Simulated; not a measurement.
## A table of calculated ¹⁷O parameters

All values are calculated (DFT, r2SCAN, plane waves and PAW, scalar-relativistic, 500 eV cutoff), not measured. Q = -25.58 mb (Pyykkö 2018), I = 5/2. The cells come from the COD, with the atoms relaxed (PBE, cell held). Calculated pressures reach 4 GPa in size and forces 0.3 eV/Å in them. Spin–orbit coupling is left out, which moves gradients at and beside heavy atoms (Ba, Ta) by some per cent and at some sites by far more. At most two sites a crystal are listed; metals, magnetic cells and gradients under 0.03 × 10²¹ V/m² (0.12 where the gap is under 1 eV) that symmetry doesn't force to zero are left out, and those under about 0.1 are uncertain even in sign.

```
crystal  space group                                 first shell of O  C_Q (MHz)     η
 BaTiO3        Pm-3m  2 Ti at 2.00 Å, angle 180°; also 4 Ba at 2.83 Å      -1.85  0.00
   SiO2     P4_12_12                  2 Si at 1.62–1.63 Å, angle 143°          ?     ?
   TaNO       P2_1/c                              3 Ta at 2.02–2.16 Å       1.91  0.90
   TiO2     I4_1/amd                              3 Ti at 1.93–1.99 Å      -1.19  0.65
   ZrO2       P2_1/c                              3 Zr at 2.05–2.17 Å     -0.637  0.90
   Cu2O        Pn-3m                                   4 Cu at 1.85 Å          0     –
  In2O3         R-3c                              4 In at 2.12–2.26 Å          ?     ?
   ZrO2       P2_1/c                              4 Zr at 2.15–2.25 Å     -0.710  0.84
```

Q: Estimate the withheld values.

A: SiO2 (2 Si at 1.62–1.63 Å, angle 143°): C_Q = -5.77 MHz, η = 0.19; In2O3 (4 In at 2.12–2.26 Å): C_Q = 2.58 MHz, η = 0.57.

By the number of first neighbours, |C_Q| spans 1.9 to 5.8 MHz with 2, 0.64 to 1.9 MHz with 3, 0 to 2.6 MHz with 4.

Where η is near 1 the sign of C_Q means little.

Timing: 7 timed runs behind this (inputs of 5 to 12 atoms) needed 8.5 to 52 s of wall time each (median 17 s), on 1 to 4 threads of various Arm Neoverse and Intel Xeon processors. Launch command of the longest: `dft run input.yaml --threads 1 --pin off --max-ram 3072MiB --backend cpu --events-out ev --progress --plain --runs-dir out`. The hosts were shared, so the times are rough. The program was a development build.
